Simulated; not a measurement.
Method: DFT PBE, scalar-relativistic, plane waves, PAW. Several structures of Sb5O were relaxed, and the powder pattern of one of them was computed from 10° to 70° in 2θ (λ = 1.5406 Å; lines under 1 % are left out).

Cu Kα1 powder pattern (kinematic, no thermal factors).
| 2θ (°) | relative intensity |
| --- | --- |
| 17.80 | 36 |
| 20.59 | 10 |
| 29.27 | 12 |
| 34.47 | 100 |
| 36.06 | 60 |
| 41.88 | 15 |
| 45.84 | 11 |
| 47.10 | 3 |
| 51.91 | 5 |
| 55.32 | 34 |
| 60.71 | 30 |
| 63.81 | 7 |
| 64.83 | 2 |
| 68.81 | 2 |

Question: Which structure gives it?
A. Space group P-62m (No. 189), hexagonal, a = 6.663 Å, c = 3.883 Å. Sb on a site of symmetry m2m is surrounded by 2 O at 2.64 Å and 6 Sb at 3.09–3.14 Å; Sb on a site of symmetry -6 is surrounded by 6 Sb at 3.14 Å; O is surrounded by 6 Sb at 2.64 Å.
B. Space group I4/mmm (No. 139), tetragonal, a = 9.536 Å, c = 4.128 Å. Around Sb on a site of symmetry 4/mmm lie 2 O at 2.06 Å and 4 Sb at 3.09 Å; around Sb on a site of symmetry m2m lie 5 Sb at 3.09–3.14 Å, 1 Sb at 3.35 Å and 2 O at 3.72 Å; O has 2 Sb at 2.06 Å and 8 Sb at 3.72 Å.
C. Space group F-43m (No. 216), cubic, a = 8.622 Å. Sb on a site of symmetry -43m has 12 Sb at 3.58 Å and 4 O at 3.73 Å; Sb on a site of symmetry 3m has 6 Sb at 3.00–3.10 Å, 3 O at 3.57 Å and 3 Sb at 3.58 Å; O is surrounded by 16 Sb at 3.57–3.73 Å (long contacts).

Answer: C. Its strongest line, at 2θ = 34.47°, has d = λ/(2 sin θ) = 2.600 Å and is the (3 1 1) reflection of the conventional F-43m cell with a = 8.622 Å. The others have their strongest lines at 35.5° (A); 35.6° (B).

The cells needn't be stable.
